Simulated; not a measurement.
KCdF3, cubic perovskite, relaxed with r2SCAN: it is cubic, Pm-3m (No. 221); conventional cell a = 4.386 Å, 16.87 Å³ an atom. Around K lie 12 F at 3.10 Å; around Cd lie 6 F at 2.19 Å; around F lie 2 Cd at 2.19 Å and 4 K at 3.10 Å. The cell was then strained (x, y and z are the cube axes), with the atoms relaxed again; stress is positive in compression. No spin polarisation and no zero-point or thermal motion; the cell was built from a prototype and may be hypothetical.

- Uniaxial -1.0 % along z, other directions held: r2SCAN's stress changes by +1.36 GPa along the strain and +0.35 GPa across it.
- Epitaxial strain of -1.0 % in the (001) plane: the free normal strain is +0.55 % and the in-plane stress changes by +1.54 GPa.

Estimate C₁₁, C₁₂ and the bulk modulus from the uniaxial step.
With compression positive, C₁₁ ≈ −Δσ∥/ε = (-1.36)/(-0.0100) = 136 GPa and C₁₂ ≈ (-0.35)/(-0.0100) = 35 GPa; B = (C₁₁ + 2C₁₂)/3 = 69 GPa. A one-sided step carries third-order terms: it reads high by some per cent.

What do the film's normal strain and stress say about the elastic constants?
ε⊥/ε∥ = (+0.0055)/(-0.0100) = -0.55, which linear elasticity sets to −2C₁₂/C₁₁ = -0.51 from the uniaxial step. The biaxial modulus is M = −Δσ/ε∥ = 154 GPa (C₁₁ + C₁₂ − 2C₁₂²/C₁₁ = 153 GPa).

How much elastic energy does the film store, with 16.87 Å³ an atom?
u = M ε∥² = −Δσ ε∥ = -1.54 × (-0.0100) = 0.0154 GPa, and 1 GPa Å³ is 6.2415 meV: 1.62 meV an atom. The total energies of the two runs differ by 1.57 meV an atom.

Cost: 3 timed runs behind this (r2SCAN single point; inputs of 5 atoms) took 18 to 19 s of wall time each, on 2 threads (processor not recorded). The program was a development build.
